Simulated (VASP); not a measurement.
# BaO in VASP: relaxation of the atoms with LDA

Aim: the relaxation of the atoms of BaO with LDA.

Program: VASP 6.6.1. These are calculated values, not measurements. Logs are shortened: lines on timing, memory, paths and dates and some standing lists are left out, and cuts for length are marked.

### Step 1. The structure

The cell holds a slab with vacuum, 12 atoms: a = 3.874 Å, b = 3.874 Å, c = 27.695 Å, α = 90.00°, β = 90.00°, γ = 90.00°.

The cell was built by a generator and needn't be a form met in nature.

### Step 2. Relaxation of the atoms, LDA

File INCAR:

```
SYSTEM = BaO
PREC = Accurate
ENCUT = 520
EDIFF = 1E-6
ISMEAR = 0
SIGMA = 0.03
LREAL = .False.
LASPH = .True.
NELM = 120
ALGO = Normal
ISIF = 2
LWAVE = .False.
LCHARG = .False.
LDIPOL = .True.
IDIPOL = 3
DIPOL = 0.5 0.5 0.500
GGA = CA
IBRION = 2
NSW = 90
EDIFFG = -0.01
KPAR = 4
```

File KPOINTS:

```
regular mesh
0
Gamma
  7 7 1
  0 0 0
```

File POSCAR:

```
BaO
1.0
    3.8736157700      0.0000000000      0.0000000000
    0.0000000000      3.8736157700      0.0000000000
    0.0000000000      0.0000000000     27.6953000000
Ba O
6 6
Direct
    0.0000000000      0.0000000000      0.2527504700
    0.5000000000      0.5000000000      0.3516502800
    1.0000000000      1.0000000000      0.4505500900
    0.5000000000      0.5000000000      0.5494499100
    1.0000000000      1.0000000000      0.6483497200
    0.5000000000      0.5000000000      0.7472495300
    0.5000000000      0.5000000000      0.2527504700
    0.0000000000      1.0000000000      0.3516502800
    0.5000000000      0.5000000000      0.4505500900
    0.0000000000      1.0000000000      0.5494499100
    0.5000000000      0.5000000000      0.6483497200
    0.0000000000      1.0000000000      0.7472495300
```

Potentials or basis: VASP PAW LDA potentials, release 64 (Ba_sv, O).

On the command line:

```
$ cat potpaw_LDA.64/Ba_sv/POTCAR potpaw_LDA.64/O/POTCAR > POTCAR
$ mpirun -np 4 vasp_std > vasp.out
```

OUTCAR:

```text
SYSTEM = BaO
   PREC = Accurate
   ENCUT = 520
   EDIFF = 1E-6
   ISMEAR = 0
   LREAL = .False.
   LASPH = .True.
   NELM = 120
   ISIF = 2
   GGA = CA
   IBRION = 2
   NSW = 90
   EDIFFG = -0.01

 ion  position               nearest neighbor table
   1  0.000  0.000  0.253-   8 2.74   7 2.74   7 2.74   7 2.74   7 2.74   2 3.87   2 3.87   2 3.87
                             2 3.87
   2  0.500  0.500  0.352-   7 2.74   9 2.74   8 2.74   8 2.74   8 2.74   8 2.74   3 3.87   3 3.87
                             1 3.87   3 3.87   1 3.87   1 3.87   3 3.87   1 3.87
   3  0.000  0.000  0.451-   8 2.74   9 2.74   9 2.74   9 2.74   9 2.74  10 2.74   2 3.87   2 3.87
                             2 3.87   2 3.87   4 3.87   4 3.87   4 3.87   4 3.87
   4  0.500  0.500  0.549-  11 2.74  10 2.74  10 2.74  10 2.74  10 2.74   9 2.74   5 3.87   5 3.87
                             5 3.87   5 3.87   3 3.87   3 3.87   3 3.87   3 3.87
   5  0.000  0.000  0.648-  10 2.74  12 2.74  11 2.74  11 2.74  11 2.74  11 2.74   6 3.87   6 3.87
                             4 3.87   6 3.87   4 3.87   4 3.87   6 3.87   4 3.87
   6  0.500  0.500  0.747-  11 2.74  12 2.74  12 2.74  12 2.74  12 2.74   5 3.87   5 3.87   5 3.87
                             5 3.87
   7  0.500  0.500  0.253-   2 2.74   1 2.74   1 2.74   1 2.74   1 2.74
   8  0.000  0.000  0.352-   1 2.74   3 2.74   2 2.74   2 2.74   2 2.74   2 2.74
   9  0.500  0.500  0.451-   2 2.74   3 2.74   3 2.74   3 2.74   3 2.74   4 2.74
  10  0.000  0.000  0.549-   5 2.74   4 2.74   4 2.74   4 2.74   4 2.74   3 2.74
  11  0.500  0.500  0.648-   4 2.74   6 2.74   5 2.74   5 2.74   5 2.74   5 2.74
  12  0.000  0.000  0.747-   5 2.74   6 2.74   6 2.74   6 2.74   6 2.74

  LATTYP: Found a simple tetragonal cell.
 ALAT       =     3.8736157700
 C/A-ratio  =     7.1497282241

  Lattice vectors:

 A1 = (   3.8736157700,   0.0000000000,   0.0000000000)
 A2 = (   0.0000000000,   3.8736157700,   0.0000000000)
 A3 = (   0.0000000000,   0.0000000000,  27.6953000000)

Analysis of symmetry for initial positions (statically):
=====================================================================
 Subroutine PRICEL returns:
 Original cell was already a primitive cell.

 Routine SETGRP: Setting up the symmetry group for a
 simple tetragonal supercell.

 Subroutine GETGRP returns: Found 16 space group operations
 (whereof  8 operations were pure point group operations)
 out of a pool of 16 trial point group operations.

The static configuration has the point symmetry C_4v.
 The point group associated with its full space group is D_4h.

Analysis of symmetry for dynamics (positions and initial velocities):
=====================================================================
 Subroutine PRICEL returns:
 Original cell was already a primitive cell.

 Routine SETGRP: Setting up the symmetry group for a
 simple tetragonal supercell.

 Subroutine GETGRP returns: Found 16 space group operations
 (whereof  8 operations were pure point group operations)
 out of a pool of 16 trial point group operations.

The dynamic configuration has the point symmetry C_4v.
 The point group associated with its full space group is D_4h.

 Subroutine INISYM returns: Found 16 space group operations
 (whereof  8 operations are pure point group operations),
 and found     1 'primitive' translations

----------------------------------------------------------------------------------------

                                     Primitive cell

  volume of cell :     415.5652

  direct lattice vectors                    reciprocal lattice vectors
     3.873615770  0.000000000  0.000000000     0.258156735  0.000000000  0.000000000
     0.000000000  3.873615770  0.000000000     0.000000000  0.258156735  0.000000000
     0.000000000  0.000000000 27.695300000     0.000000000  0.000000000  0.036107210

  length of vectors
     3.873615770  3.873615770 27.695300000     0.258156735  0.258156735  0.036107210

  position of ions in fractional coordinates (direct lattice)
     0.000000000  0.000000000  0.252750470
     0.500000000  0.500000000  0.351650280
     0.000000000  0.000000000  0.450550090
     0.500000000  0.500000000  0.549449910
     0.000000000  0.000000000  0.648349720
[... 68 lines left out ...]
   NGXF,Y,Z  is equivalent  to a cutoff of  25.75, 25.75, 25.21 a.u.
 SYSTEM =  BaO
   PREC   = accura    normal or accurate (medium, high low for compatibility)
   ISTART =      0    job   : 0-new  1-cont  2-samecut
   ICHARG =      2    charge: 1-file 2-atom 10-const
   ISPIN  =      1    spin polarized calculation?
   LNONCOLLINEAR =      F non collinear calculations
   LSORBIT =      F    spin-orbit coupling
   LASPH  =      T    aspherical Exc in radial PAW
   ENCUT  =  520.0 eV  38.22 Ry    6.18 a.u.   7.20  7.20 51.49*2*pi/ulx,y,z
   NELM   =    120;   NELMIN=  2; NELMDL= -5     # of ELM steps
   EDIFF  = 0.1E-05   stopping-criterion for ELM
   LREAL  =      F    real-space projection
   EDIFFG = -.1E-01   stopping-criterion for IOM
   NSW    =     90    number of steps for IOM
   IBRION =      2    ionic relax: 0-MD 1-quasi-New 2-CG
   NFREE  =      1    steps in history (QN), initial steepest desc. (CG)
   ISIF   =      2    stress and relaxation
   ISYM   =      2    0-nonsym 1-usesym 2-fastsym
   POTIM  = 0.5000    time-step for ionic-motion
   TEBEG  =    0.0;   TEEND  =   0.0 temperature during run
   PSTRESS=    0.0 pullay stress
   NELECT =      96.0000    total number of electrons
   NUPDOWN=      -1.0000    fix difference up-down
   EMIN   =  10.00;   EMAX   =-10.00  energy-range for DOS
   EFERMI =   0.00;   METHOD = LEGACY
   ISMEAR =     0;   SIGMA  =   0.03  broadening in eV -4-tet -1-fermi 0-gaus
   EFERMI_NEDOS =   21; number of points for ismear=-14 and -15
   IALGO  =     38    algorithm
   IMIX   =      4    mixing-type and parameters
     AMIX     =   0.40;   BMIX     =  1.00
     AMIX_MAG =   1.60;   BMIX_MAG =  1.00
  volume/ion in A,a.u.               =      34.63       233.70
  Fermi-wavevector in a.u.,A,eV,Ry     =   1.004505  1.898240 13.728696  1.009031
  Thomas-Fermi vector in A             =   2.137125
   LORBIT       =      0    0 simple, 1 ext, 2 COOP (PROOUT), +10 PAW based schemes
   GGA     = CA    functional components
   LHFCALC =     F    Hartree Fock is set to
   AEXX    =    0.0000 exact exchange contribution
   IVDW    =     0    specifies the selected vdW correction
   LEPSILON=     F    determine dielectric tensor
   LRPA    =     F    only Hartree local field effects (RPA)
 conjugate gradient relaxation of ions
 non-spin polarized calculation
 Gauss-broadening in eV      SIGMA  =   0.03
  energy-cutoff  :      520.00
  volume of cell :      415.57
 maximum number of plane-waves:     11220
 NGX is ok and might be reduce to    30
   NGX = 15   NGY = 15   NGZ =103

--------------------------------------- Ionic step        1  -------------------------------------------

 number of electron      96.0000031 magnetization

 Free energy of the ion-electron system (eV)
  ---------------------------------------------------
  ext. energy  EPLUGINS =         0.00000000
  ---------------------------------------------------
  free energy    TOTEN  =       -77.68087233 eV

  energy without entropy =      -77.68087233  energy(sigma->0) =      -77.68087233

------------------------ aborting loop because EDIFF is reached ----------------------------------------

  FORCE on cell =-STRESS in cart. coord.  units (eV):
  Direction    XX          YY          ZZ          XY          YZ          ZX
  --------------------------------------------------------------------------------------
  -------------------------------------------------------------------------------------
  Total       -3.0655506     -3.0655506     -2.0109110      0.0000000     -0.0000000      0.0000000
  in kB      -11.8189776    -11.8189776     -7.7529017      0.0000000     -0.0000000      0.0000000
  external PRESSURE =     -10.4636190 kB  Pullay stress =       0.0000000 kB
[... 119 lines left out ...]
  FREE ENERGIE OF THE ION-ELECTRON SYSTEM (eV)
  ---------------------------------------------------
  free  energy   TOTEN  =       -77.7765543971 eV

  energy  without entropy=      -77.7765543971  energy(sigma->0) =      -77.77655440

[... ionic steps 4 to 16 ...]

--------------------------------------- Ionic step       17  -------------------------------------------

 number of electron      96.0000038 magnetization

------------------------ aborting loop because EDIFF is reached ----------------------------------------
[... 35 lines left out ...]
  FREE ENERGIE OF THE ION-ELECTRON SYSTEM (eV)
  ---------------------------------------------------
  free  energy   TOTEN  =       -77.8380307558 eV

  energy  without entropy=      -77.8380307558  energy(sigma->0) =      -77.83803076

 dipolmoment           0.000000      0.000000      0.000000 electrons x Angstroem

--------------------------------------- Ionic step       18  -------------------------------------------

 number of electron      96.0000037 magnetization

------------------------ aborting loop because EDIFF is reached ----------------------------------------
[... 41 lines left out ...]
--------------------------------------- Ionic step       19  -------------------------------------------

 number of electron      96.0000036 magnetization

 dipolmoment           0.000000      0.000000     -0.000000 electrons x Angstroem

 Free energy of the ion-electron system (eV)
  ---------------------------------------------------
  ext. energy  EPLUGINS =         0.00000000
  ---------------------------------------------------
  free energy    TOTEN  =       -77.83813097 eV

  energy without entropy =      -77.83813097  energy(sigma->0) =      -77.83813097

 E-fermi :  -0.2049     XC(G=0):  -6.5351

 val. band max:       -0.4054521040   @ k =   0.4286   0.4286   0.0000
 cond. band min:       1.4791819166   @ k =   0.0000   0.0000   0.0000
 fundamental gap:      1.8846340206
 Fermi energy:        -0.2049087412

 k-point     1 :       0.0000    0.0000    0.0000
  band No.  band energies     occupation
      1     -26.1501      2.00000
      2     -26.1431      2.00000
      3     -26.0839      2.00000
      4     -25.9151      2.00000
      5     -25.6959      2.00000
      6     -25.6768      2.00000
[... 589 lines left out ...]
     56       4.3849      0.00000
     57       5.1697      0.00000

------------------------ aborting loop because EDIFF is reached ----------------------------------------

 vacuum level on the upper side and lower side of the slab       (xc-potential included)        -0.006        -0.006

  FORCE on cell =-STRESS in cart. coord.  units (eV):
  Direction    XX          YY          ZZ          XY          YZ          ZX
  --------------------------------------------------------------------------------------
  -------------------------------------------------------------------------------------
  Total       -2.9446327     -2.9446327     -0.2007141      0.0000000      0.0000000     -0.0000000
  in kB      -11.3527888    -11.3527888     -0.7738368      0.0000000      0.0000000     -0.0000000
  external PRESSURE =      -7.8264715 kB  Pullay stress =       0.0000000 kB
[... 27 lines left out ...]
  FREE ENERGIE OF THE ION-ELECTRON SYSTEM (eV)
  ---------------------------------------------------
  free  energy   TOTEN  =       -77.8381309745 eV

  energy  without entropy=      -77.8381309745  energy(sigma->0) =      -77.83813097

 reached required accuracy - stopping structural energy minimisation

 vacuum level on the upper side and lower side of the slab         3.002         3.002
```

Run time: 21 min. Hardware: 4 MPI ranks of Intel Xeon Platinum 8259CL at 2.50GHz (Skylake/Cascade Lake), shared host; peak memory 0.48 GiB.

Results:

- Free energy: -77.8381 eV
- Energy gained by relaxing: 13.1 meV/atom
- Ionic steps: 19
- Largest force after relaxing: 0.006 eV/Å
- Band gap on the k mesh: 1.88 eV, indirect (least direct gap 1.97 eV)

Forces in eV/Å, atoms in the order of the input:
```
Ba   0.000  0.000  0.001
Ba   0.000  0.000 -0.005
Ba   0.000  0.000 -0.004
Ba   0.000  0.000  0.004
Ba   0.000  0.000  0.005
Ba   0.000  0.000 -0.001
O    0.000  0.000  0.003
O    0.000  0.000  0.006
O    0.000  0.000  0.000
O    0.000  0.000  0.000
O    0.000  0.000 -0.006
O    0.000  0.000 -0.003
```

The path:
```csv
step,energy change (eV),largest force (eV/Å),pressure (GPa)
1,0.0000,0.6532,-1.05
2,-0.0492,0.4680,-1.06
3,-0.0957,0.3989,-1.09
4,-0.1263,0.2347,-1.04
5,-0.1442,0.2008,-0.95
6,-0.1533,0.0944,-0.82
7,-0.1534,0.0892,-0.81
8,-0.1556,0.0568,-0.82
9,-0.1554,0.0615,-0.86
10,-0.1567,0.0377,-0.84
11,-0.1568,0.0331,-0.84
12,-0.1569,0.0183,-0.84
13,-0.1570,0.0158,-0.83
14,-0.1571,0.0208,-0.81
15,-0.1571,0.0136,-0.80
16,-0.1572,0.0127,-0.78
17,-0.1572,0.0115,-0.79
18,-0.1572,0.0109,-0.79
19,-0.1573,0.0059,-0.78
```

Final structure:
```
Ba O
1.0
     3.87362    0.00000    0.00000
     0.00000    3.87362    0.00000
     0.00000    0.00000   27.69530
Ba O
6 6
Direct
  0.00000 0.00000 0.25305
  0.50000 0.50000 0.35123
  0.00000 0.00000 0.45044
  0.50000 0.50000 0.54956
  0.00000 0.00000 0.64877
  0.50000 0.50000 0.74695
  0.50000 0.50000 0.25886
  0.00000 0.00000 0.34700
  0.50000 0.50000 0.45329
  0.00000 0.00000 0.54671
  0.50000 0.50000 0.65300
  0.00000 0.00000 0.74114
```

Caveat: spin-orbit coupling is left out, which moves the levels of the heavy elements.
